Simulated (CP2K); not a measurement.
# TiMo (Pm-3m) in CP2K: notebook, part 2 of 2

CP2K 2026.2. Earlier steps stand in the parts before.

### Step 4. Band structure, r2SCAN

Input file timo_bands.inp:

```
&GLOBAL
  PROJECT timo_bands
  RUN_TYPE ENERGY_FORCE
  PRINT_LEVEL LOW
&END GLOBAL
&FORCE_EVAL
  METHOD QS
  STRESS_TENSOR ANALYTICAL
  &DFT
    BASIS_SET_FILE_NAME BASIS_MOLOPT_UZH
    POTENTIAL_FILE_NAME POTENTIAL_UZH
    &MGRID
      CUTOFF 675
      REL_CUTOFF 60
      NGRIDS 5
    &END MGRID
    &QS
      METHOD GPW
      EPS_DEFAULT 1.0E-9
    &END QS
    &KPOINTS
      SCHEME MONKHORST-PACK 8 8 8
      GAMMA_CENTERED T
      SYMMETRY T
      SYMMETRY_BACKEND SPGLIB
    &END KPOINTS
    &SCF
      SCF_GUESS ATOMIC
      EPS_SCF 1.0E-6
      MAX_SCF 100
      ADDED_MOS 16
      CHOLESKY OFF
      EPS_EIGVAL 1.0E-7
      &DIAGONALIZATION ON
        ALGORITHM STANDARD
      &END DIAGONALIZATION
      &MIXING ON
        METHOD BROYDEN_MIXING
        ALPHA 0.4
        BETA 1.5
        NBUFFER 8
      &END MIXING
      &SMEAR ON
        METHOD FERMI_DIRAC
        ELECTRONIC_TEMPERATURE [K] 300.557
      &END SMEAR
    &END SCF
    &XC
      &XC_FUNCTIONAL
        &MGGA_X_R2SCAN
        &END MGGA_X_R2SCAN
        &MGGA_C_R2SCAN
        &END MGGA_C_R2SCAN
      &END XC_FUNCTIONAL
    &END XC
    &PRINT
      &KPOINTS ON
      &END KPOINTS
      &MULLIKEN ON
      &END MULLIKEN
      &MO ON
        ENERGIES T
        OCCUPATION_NUMBERS T
        &EACH
          QS_SCF 0
        &END EACH
        ADD_LAST NUMERIC
      &END MO
      &BAND_STRUCTURE
        FILE_NAME bands.bs
        ADDED_MOS 6
        &KPOINT_SET
          UNITS B_VECTOR
          NPOINTS 6
          SPECIAL_POINT GAMMA 0.00000000 0.00000000 0.00000000
          SPECIAL_POINT X 0.00000000 0.50000000 0.00000000
          SPECIAL_POINT M 0.50000000 0.50000000 0.00000000
          SPECIAL_POINT GAMMA 0.00000000 0.00000000 0.00000000
          SPECIAL_POINT R 0.50000000 0.50000000 0.50000000
          SPECIAL_POINT X 0.00000000 0.50000000 0.00000000
        &END KPOINT_SET
        &KPOINT_SET
          UNITS B_VECTOR
          NPOINTS 6
          SPECIAL_POINT M 0.50000000 0.50000000 0.00000000
          SPECIAL_POINT R 0.50000000 0.50000000 0.50000000
        &END KPOINT_SET
      &END BAND_STRUCTURE
    &END PRINT
  &END DFT
  &SUBSYS
    &CELL
      A 3.1649100000 0.0000000000 0.0000000000
      B 0.0000000000 3.1649100000 0.0000000000
      C 0.0000000000 0.0000000000 3.1649100000
      PERIODIC XYZ
    &END CELL
    &COORD
      SCALED
      Ti  0.5000000000 0.5000000000 0.5000000000
      Mo  0.0000000000 0.0000000000 0.0000000000
    &END COORD
    &KIND Ti
      BASIS_SET TZVP-MOLOPT-SCAN-GTH-q12
      POTENTIAL GTH-SCAN-q12
    &END KIND
    &KIND Mo
      BASIS_SET TZVP-MOLOPT-SCAN-GTH-q14
      POTENTIAL GTH-SCAN-q14
    &END KIND
    &PRINT
      &ATOMIC_COORDINATES ON
      &END ATOMIC_COORDINATES
      &CELL ON
      &END CELL
    &END PRINT
  &END SUBSYS
  &PRINT
    &FORCES ON
    &END FORCES
    &STRESS_TENSOR ON
    &END STRESS_TENSOR
  &END PRINT
&END FORCE_EVAL
```

Potentials or basis: POTENTIAL_UZH Ti GTH-SCAN-q12, Mo GTH-SCAN-q14; TZVP-MOLOPT-SCAN-GTH basis.

Launch:

```
> OMP_NUM_THREADS=1 cp2k.psmp -i timo_bands.inp -o timo_bands.out
```

timo_bands.out:

```text

 CP2K| version string:                                       CP2K version 2026.2
 CP2K| Input file name                                            timo_bands.inp

 GLOBAL| Force Environment number                                              1
 GLOBAL| Basis set file name                                    BASIS_MOLOPT_UZH
 GLOBAL| Potential file name                                       POTENTIAL_UZH
 GLOBAL| MM Potential file name                                     MM_POTENTIAL
 GLOBAL| Coordinate file name                                      __STD_INPUT__
 GLOBAL| Method name                                                        CP2K
 GLOBAL| Project name                                                 timo_bands
 GLOBAL| Run type                                                   ENERGY_FORCE
 GLOBAL| FFT library                                                       FFTW3
[... 6 lines left out ...]
 GLOBAL| Total number of message passing processes                             1
 GLOBAL| Number of threads for this process                                    1
 GLOBAL| CPU model name                                                  UNKNOWN

 CELL| Volume [angstrom^3]:                                            31.701813
 CELL| Vector a [angstrom]:       3.165     0.000     0.000   |a| =     3.164910
 CELL| Vector b [angstrom]:       0.000     3.165     0.000   |b| =     3.164910
 CELL| Vector c [angstrom]:       0.000     0.000     3.165   |c| =     3.164910
 CELL| Angle (b,c), alpha [degree]:                                    90.000000
 CELL| Angle (a,c), beta  [degree]:                                    90.000000
 CELL| Angle (a,b), gamma [degree]:                                    90.000000
 CELL| Numerically orthorhombic:                                             YES
 CELL| Periodicity                                                           XYZ

 CELL_REF| Volume [angstrom^3]:                                        31.701813
 CELL_REF| Vector a [angstrom     3.165     0.000     0.000   |a| =     3.164910
 CELL_REF| Vector b [angstrom     0.000     3.165     0.000   |b| =     3.164910
 CELL_REF| Vector c [angstrom     0.000     0.000     3.165   |c| =     3.164910
 CELL_REF| Angle (b,c), alpha [degree]:                                90.000000
 CELL_REF| Angle (a,c), beta  [degree]:                                90.000000
 CELL_REF| Angle (a,b), gamma [degree]:                                90.000000
 CELL_REF| Numerically orthorhombic:                                         YES
 CELL_REF| Periodicity                                                       XYZ

[... 8 lines left out ...]
 TOTAL NUMBERS AND MAXIMUM NUMBERS
[... 348 lines left out ...]
 MO| Band gap:            0.030156 a.u.          0.820594 eV

 MO| EIGENVALUES AND OCCUPATION NUMBERS FOR K POINT 7
 MO|
 MO|  Index      Eigenvalue [a.u.]        Eigenvalue [eV]             Occupation
 MO|      1              -1.755127             -47.759429               2.000000
 MO|      2              -1.632424             -44.420509               2.000000
 MO|      3              -0.790531             -21.511450               2.000000
 MO|      4              -0.785964             -21.387157               2.000000
 MO|      5              -0.779835             -21.220379               2.000000
 MO|      6              -0.724017             -19.701495               2.000000
[... 266 lines left out ...]
 MO|     28               1.466190              39.897069               0.000000
 MO|     29               1.488597              40.506788               0.000000
 MO| Sum:                                                              24.000000
 MO| E(Fermi):            0.513909 a.u.         13.984174 eV

 [... the levels of further k-points ...]

 !-----------------------------------------------------------------------------!
                     Mulliken Population Analysis

 #  Atom  Element  Kind  Atomic population                           Net charge
       1     Ti       1         11.849485                              0.150515
       2     Mo       2         14.150515                             -0.150515
 # Total charge                             26.000000                  0.000000

 !-----------------------------------------------------------------------------!

 KPOINTS| Band Structure Calculation
 KPOINTS| Number of k-point sets                                               2
 KPOINTS| Number of added MOs/bands                                            6
 KPOINTS| Number of k-points in set    1                                      31
 KPOINTS| In units of b-vector [2pi/Bohr]
 KPOINTS| Special point     1       GAMMA     0.000000     0.000000     0.000000
 KPOINTS| Special point     2           X     0.000000     0.500000     0.000000
 KPOINTS| Special point     3           M     0.500000     0.500000     0.000000
 KPOINTS| Special point     4       GAMMA     0.000000     0.000000     0.000000
 KPOINTS| Special point     5           R     0.500000     0.500000     0.500000
 KPOINTS| Special point     6           X     0.000000     0.500000     0.000000
 KPOINTS| Number of k-points in set    2                                       7
 KPOINTS| In units of b-vector [2pi/Bohr]
 KPOINTS| Special point     1           M     0.500000     0.500000     0.000000
 KPOINTS| Special point     2           R     0.500000     0.500000     0.500000

 ENERGY| Total FORCE_EVAL ( QS ) energy [hartree]           -125.618844891371154

 FORCES| Atomic forces [hartree/bohr]
 FORCES|   Atom     x               y               z               |f|
 FORCES|      1  5.75319841E-09  5.76305225E-09  5.78198185E-09   9.98716062E-09
 FORCES|      2  7.47671049E-08  7.47599892E-08  7.47336829E-08   1.29477022E-07
 FORCES| Sum     8.05203033E-08  8.05230414E-08  8.05156647E-08
 FORCES| Total atomic force                                       1.39464159E-07

 STRESS| Analytical stress tensor [bar]
 STRESS|                        x                   y                   z
 STRESS|      x       -1.11705933183E+04   2.62841391400E-02   2.62349272714E-02
 STRESS|      y        2.62841391400E-02  -1.11705938263E+04   2.62426256007E-02
 STRESS|      z        2.62349272714E-02   2.62426256007E-02  -1.11705849171E+04
 STRESS| 1/3 Trace                                            -1.11705906872E+04
 STRESS| Determinant                                          -1.39388972285E+12

 STRESS| Eigenvectors and eigenvalues of the analytical stress tensor [bar]
 STRESS|                        1                   2                   3
 STRESS| Eigenvalues  -1.11706198616E+04  -1.11706142377E+04  -1.11705379624E+04
 STRESS|      x          -0.692870367885     -0.458555269169      0.556468973460
 STRESS|      y           0.720753607783     -0.417863603511      0.553086110591
 STRESS|      z          -0.021092419824      0.784293997158      0.620030673312
```

It took 4.1 min on 1 thread of Arm Neoverse N1, shared host; peak memory 0.4 GiB.

What came out:

| Quantity | Value |
| --- | --- |
| Free energy | -3418.2626 eV |
| Pressure | -1.1 GPa |
| Band gap on the k mesh | none (metal or under the smearing width) |
| Mulliken charges | Ti +0.15; Mo -0.15 e |

Levels at the corners of the path, in eV from the Fermi level:
| point | band 8 | band 9 | band 10 | band 11 | band 12 | band 13 | band 14 | band 15 | band 16 | band 17 |
| --- | --- | --- | --- | --- | --- | --- | --- | --- | --- | --- |
| Γ | -33.52 | -6.53 | -3.72 | -3.72 | 0.40 | 0.40 | 0.40 | 3.20 | 3.20 | 4.84 |
| X | -33.61 | -3.39 | -2.30 | -1.72 | 0.01 | 0.27 | 0.27 | 1.60 | 1.60 | 2.00 |
| M | -33.58 | -3.98 | -3.55 | -1.54 | -1.54 | 2.05 | 2.05 | 3.03 | 3.30 | 3.47 |
| Γ | -33.52 | -6.53 | -3.72 | -3.72 | 0.40 | 0.40 | 0.40 | 3.20 | 3.20 | 4.84 |
| R | -33.78 | -2.15 | -2.15 | -2.15 | -0.30 | -0.30 | -0.30 | 3.59 | 3.59 | 3.92 |
| X | -33.61 | -3.39 | -2.30 | -1.72 | 0.01 | 0.27 | 0.27 | 1.60 | 1.60 | 2.00 |
| M | -33.58 | -3.98 | -3.55 | -1.54 | -1.54 | 2.05 | 2.05 | 3.03 | 3.30 | 3.47 |
| R | -33.78 | -2.15 | -2.15 | -2.15 | -0.30 | -0.30 | -0.30 | 3.59 | 3.59 | 3.92 |

Caveat: Mulliken charges move with the basis; the basis of atomic orbitals isn't converged, which shifts pressures, moduli and gaps.

### Step 5. The runs side by side

```csv
level,potentials or basis,smearing,EPS_DEFAULT,NGRIDS,points a segment of the path (NPOINTS),CUTOFF of the grids,gap on the mesh (eV),pressure (GPa)
LDA,"GTH_POTENTIALS Ti GTH-PADE-q12, Mo GTH-PADE-q14; TZVP-MOLOPT-PBE-GTH basis",fermi-dirac 0.01 eV,1.0E-10,4,8,450 Ry,none,-10.8
PBEsol,"POTENTIAL_UZH Ti GTH-PBE-q12, Mo GTH-PBE-q14; TZVP-MOLOPT-PBE-GTH basis",fermi-dirac 0.0259 eV,1.0E-9,5,8,450 Ry,none,-5.5
r2SCAN,"POTENTIAL_UZH Ti GTH-SCAN-q12, Mo GTH-SCAN-q14; TZVP-MOLOPT-SCAN-GTH basis",fermi-dirac 0.0259 eV,1.0E-9,5,6,675 Ry,none,-1.1
```

Alike in all rows: task band structure; no spin polarisation; cell as given; k mesh 8 × 8 × 8.

Caveats: the basis of atomic orbitals isn't converged, which shifts pressures, moduli and gaps; the potentials were made for another functional, which shifts forces and pressure (some runs).

Total energies depend on the potentials used, so only differences within one code and one set of settings carry meaning.
